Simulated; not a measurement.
Computed with DFT PBE, scalar-relativistic, plane waves, PAW. All cells share a 420 eV cutoff and Γ-centred k meshes spaced at most about 0.3 Å⁻¹ (about 0.25 or finer for metals, 2π included). No spin polarisation.

These are static total energies at zero pressure.

Question: Order these relaxed structures of Sn2Sb2Te by energy, lowest first, with the energy over the lowest of them.
A.

```
CELL_PARAMETERS angstrom
8.58217 0.00000 0.00000
0.00000 8.58217 0.00000
0.00000 0.00000 4.01542
ATOMIC_POSITIONS crystal
Sn 0.85889 0.35889 0.50000
Sn 0.35889 0.14111 0.50000
Sn 0.64111 0.85889 0.50000
Sn 0.14111 0.64111 0.50000
Sb 0.66399 0.16399 0.00000
Sb 0.33601 0.83601 0.00000
Sb 0.16399 0.33601 0.00000
Sb 0.83601 0.66399 0.00000
Te 0.00000 0.00000 0.00000
Te 0.50000 0.50000 0.00000
```

B.

```
CELL_PARAMETERS angstrom
5.50096 0.00000 0.00000
-2.75048 4.76397 0.00000
0.00000 0.00000 6.22118
ATOMIC_POSITIONS crystal
Sn 0.33333 0.66667 0.50000
Sn 0.66667 0.33333 0.50000
Sb 0.33333 0.66667 0.00000
Sb 0.66667 0.33333 0.00000
Te 0.00000 0.00000 0.50000
```

C.

```
CELL_PARAMETERS angstrom
4.33688 0.00000 0.00000
-2.16844 3.75584 0.00000
0.00000 0.00000 9.46871
ATOMIC_POSITIONS crystal
Sn 0.33333 0.66667 0.60585
Sn 0.66667 0.33333 0.39415
Sb 0.33333 0.66667 0.20991
Sb 0.66667 0.33333 0.79009
Te 0.00000 0.00000 0.00000
```

D.

```
CELL_PARAMETERS angstrom
0.00000 8.27603 3.14636
3.06970 0.00000 3.14636
3.06970 8.27603 0.00000
ATOMIC_POSITIONS crystal
Sn 0.64150 0.44653 0.55347
Sn 0.44653 0.64150 0.35850
Sb 0.22074 0.22074 0.27926
Sb 0.72074 0.72074 0.77926
Te 0.96048 0.96048 0.03952
```

Answer: D (0 meV/atom), C (25 meV/atom), B (64 meV/atom), A (96 meV/atom). Forms: D Fmm2; C P-3m1; B P6/mmm; A P4/mbm. Counting Sb or Te atoms around Sn (for each partner element, those within 1.25 times its shortest distance or 1.15 times the sum of covalent radii, where it is the nearest in units of that sum or under 1.3; a plus sign parts groups by distance over the sum of covalent radii): D has Sn 7; C has Sn 3+1; B has Sn 5; A has Sn 6. All come from invented guesses.

For metals, differences of a few meV/atom aren't resolved. These runs have no spin–orbit coupling, which can matter for Sb and Te. Cells relaxed within their symmetry can be saddle points. Some types were kept out of the candidates beforehand, so the set may lack a known form.
